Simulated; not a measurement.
# AlIn3N4: the band gap up the ladder of functionals

One table from this session's results is given with a row withheld; the runs are named, their logs left out.

Program: an electronic-structure code. PAW datasets, plane waves. No spin polarisation and no zero-point or thermal motion; the cell was built from a prototype and may be hypothetical.

**The system as given**

The cell was relaxed beforehand with r2SCAN.

It is tetragonal, P-4m2 (No. 115); conventional cell a = 3.410 Å, c = 9.725 Å, 14.14 Å³ an atom. Al has 4 N at 1.94 Å; N has 2 Al at 1.94 Å and 2 In at 2.16 Å; In has 4 N at 2.15–2.16 Å; N has 4 In at 2.15 Å; In has 4 N at 2.15 Å.

Coordinates:

```cif
data_structure
_symmetry_space_group_name_H-M 'P-4m2'
_symmetry_Int_Tables_number 115
_cell_length_a 3.4101
_cell_length_b 3.4101
_cell_length_c 9.7246
_cell_angle_alpha 90.000
_cell_angle_beta 90.000
_cell_angle_gamma 90.000
_cell_volume 113.09
loop_
_atom_site_label
_atom_site_type_symbol
_atom_site_symmetry_multiplicity
_atom_site_Wyckoff_symbol
_atom_site_fract_x
_atom_site_fract_y
_atom_site_fract_z
_atom_site_occupancy
Al1 Al 1 a 0.00000 0.00000 0.00000 1
N1 N 2 g 0.00000 0.50000 0.09575 1
In1 In 2 f 0.50000 0.50000 0.23155 1
N2 N 2 g 0.50000 0.00000 0.36582 1
In2 In 1 d 0.00000 0.00000 0.50000 1
```

Set-up of the first run:

Input file input.yaml:

```yaml
crystal:
  lattice:
    - [3.4101185316, 0.0, 0.0]
    - [0.0, 3.4101185316, 0.0]
    - [0.0, 0.0, 9.7245633928]
  atoms:
    - { symbol: Al, position: [0.0, 0.0, 0.0] }
    - { symbol: "N", position: [0.0, 0.5, 0.0957454057] }
    - { symbol: In, position: [0.5, 0.5, 0.2315463315] }
    - { symbol: "N", position: [0.5, 0.0, 0.3658246165] }
    - { symbol: In, position: [0.0, 0.0, 0.5] }
    - { symbol: "N", position: [0.0, 0.5, 0.6341753835] }
    - { symbol: In, position: [0.5, 0.5, 0.7684536685] }
    - { symbol: "N", position: [0.5, 0.0, 0.9042545943] }
kpoints:
  mp_grid: { grid: [8, 8, 4] }
  band_path:
    path:
      - [[0.0, 0.0, 0.0], [-2.82607494503e-51, 0.5, 1.9684262473e-67], [0.5, 0.5, -1.646439364873e-33], [0.0, 0.0, 0.0], [-1.762419600392e-51, 1.83996225327e-84, 0.5], [-1.762419600392e-51, 0.5, 0.5], [0.5, 0.5, 0.5], [-1.762419600392e-51, 1.83996225327e-84, 0.5]]
      - [[-2.82607494503e-51, 0.5, 1.9684262473e-67], [-1.762419600392e-51, 0.5, 0.5]]
      - [[0.5, 0.5, -1.646439364873e-33], [0.5, 0.5, 0.5]]
    npoints: 10
hamiltonian:
  xc: pbe
scf:
  occupations: { method: fermi_dirac, width: 0.02 }
  n_extra_bands: 6
output:
  forces: true
  stress: true
  eigenvalues: true
```

On the command line:

```bash
dft run input.yaml --threads 4 --pin off --max-ram 6451MiB --backend cpu --events-out ev --progress --plain --runs-dir out
```

Steps of the session up to this table: Band structure with PBE; r2SCAN at the same geometry; HSE06 at the same geometry; PBE+SOC; Single point with PBE0.

One of the session's tables, all rows but one given; the rest of the session is left out.

```
  level  gap (eV)
    PBE      0.25
 r2SCAN      0.56
  HSE06      1.23
PBE+SOC      0.25
   PBE0         ?
```

Q: Estimate the row for PBE0 from the others.

The run gave: gap (eV): 1.90. In the column «gap (eV)» it is the highest.

Meshes: PBE 8×8×4, r2SCAN 8×8×4, HSE06 4×4×2, PBE+SOC 8×8×4, PBE0 4×4×2

In words: The gap runs from 0.25 eV (PBE) to 1.90 eV (PBE0). Against HSE06, PBE is short by 0.98 eV, at 20 % of it, and r2SCAN 45 %. PBE0 lies 0.67 eV above HSE06, which differs from it by screening the long-range exchange.

Limits of these values: Warnings in the runs' records: stress exchange threshold loose, stress scf threshold loose.

Cost: 5 timed runs behind this (inputs of 8 atoms) took 4.5 to 35 s of wall time each (median 21 s), on 4 threads of Intel Xeon 6975P-C (Granite Rapids). For example: PBE band structure, 4.5 s; r2SCAN single point, 6.3 s; HSE06 single point, 33 s; PBE0 single point, 35 s. Each time covers all that its run computed. The hosts were shared, and the program was a development build.
